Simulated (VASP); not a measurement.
Runs of VASP 6.6.1 on In2SbAs. All rows change the cell; the cell of one of them follows. The structure is orthorhombic, space group C222 (No. 21). The conventional cell has a = 6.319 Å, b = 6.359 Å, c = 6.333 Å, α = 90.00°, β = 90.00°, γ = 90.00°. As (site symmetry 222) is surrounded by 4 In at 2.68 Å. Around In (site symmetry 2) lie 2 As at 2.68 Å and 2 Sb at 2.81 Å. Sb (site symmetry 222) has 4 In at 2.81 Å as nearest neighbours. The cell was built by a generator and needn't be a form met in nature.

```csv
level,cell,gap on the mesh (eV),pressure (GPa),largest force (eV/Å)
PBE,shear_xy strain +0.6%,0.03,(a),0.01
r2SCAN,uniaxial_z strain +1.6%,none,-0.8,-
r2SCAN,shear_xy strain +0.6%,0.03,0.0,-
PBE,uniaxial_z strain +1.6%,none,0.9,0.01
```

Alike in all rows: task single point; potentials or basis VASP PAW PBE potentials, release 64 (As, In_d, Sb); no spin polarisation; k mesh 6 × 6 × 4; cutoff (eV) 520; smearing fermi-dirac 0.02 eV.

Problem. Fill in the values left out.

Solution. (a) 1.7.

Caveats: spin-orbit coupling is left out, which moves the levels of the heavy elements (some runs); the PAW data sets were made with another functional, which shifts forces and pressure a little (some runs).

A k mesh can miss the band edges, and the runs leave out spin-orbit coupling on As, In, Sb.

A gap of «none» marks a metal or a gap under the smearing width.

Wall time of the runs with 4 atoms in the input: PBE single point (2 runs), 63 to 98 s each; r2SCAN single point (2 runs), 2.5 to 5.7 min each. They ran on one MPI rank of Intel Xeon Platinum 8488C (Sapphire Rapids). Launch command: `mpirun -np 1 vasp_std > vasp.out`. The times give a sense of scale, and aren't a controlled comparison. The hosts were shared, so the times are rough.
